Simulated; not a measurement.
Method: DFT PBE, scalar-relativistic, plane waves, PAW. All cells share a 420 eV cutoff and Γ-centred k meshes spaced at most about 0.3 Å⁻¹ (about 0.25 or finer for metals, 2π included). No spin polarisation.

These are static total energies at zero pressure.

**Question.** Which of these relaxed structures of Ge6Pd is the lowest in energy?
A.

```cif
data_structure
_symmetry_space_group_name_H-M 'Cmcm'
_symmetry_Int_Tables_number 63
_cell_length_a 8.6010
_cell_length_b 8.4686
_cell_length_c 7.4364
_cell_angle_alpha 90.000
_cell_angle_beta 90.000
_cell_angle_gamma 90.000
_cell_volume 541.65
loop_
_atom_site_label
_atom_site_type_symbol
_atom_site_symmetry_multiplicity
_atom_site_Wyckoff_symbol
_atom_site_fract_x
_atom_site_fract_y
_atom_site_fract_z
_atom_site_occupancy
Ge1 Ge 8 f 0.50000 0.65296 0.03183 1
Ge2 Ge 8 g 0.72126 0.77768 0.25000 1
Ge3 Ge 8 e 0.65865 0.00000 0.00000 1
Pd1 Pd 4 c 0.50000 0.82530 0.75000 1
```

B.

```cif
data_structure
_symmetry_space_group_name_H-M 'P4/mmm'
_symmetry_Int_Tables_number 123
_cell_length_a 3.9898
_cell_length_b 3.9898
_cell_length_c 8.6955
_cell_angle_alpha 90.000
_cell_angle_beta 90.000
_cell_angle_gamma 90.000
_cell_volume 138.42
loop_
_atom_site_label
_atom_site_type_symbol
_atom_site_symmetry_multiplicity
_atom_site_Wyckoff_symbol
_atom_site_fract_x
_atom_site_fract_y
_atom_site_fract_z
_atom_site_occupancy
Ge1 Ge 4 i 0.00000 0.50000 0.80628 1
Ge2 Ge 2 e 0.00000 0.50000 0.50000 1
Pd1 Pd 1 a 0.00000 0.00000 0.00000 1
```

**Answer.** A. The other, B, lies 53 meV/atom higher. Forms: A Cmcm; B P4/mmm. Counting Ge atoms around Pd (those within 1.25 times the shortest such distance or 1.15 times the sum of covalent radii): A has Pd 8; B has Pd 8. A holds Ge–Ge nets (shortest 2.63 Å); in B the shortest Ge–Ge distance is 2.66 Å, near bonding range too. Both come from invented guesses. The lowest form computed isn't among them: it has space group P-3m1 (No. 164), 23.0 Å³/atom and lies 57 meV/atom below the best shown. Even the lowest of the cells shown lies +0.04 eV/atom against the elements.

Cells relaxed within their symmetry can be saddle points. Some candidate types were left out of the draw beforehand, so a known form may be missing.
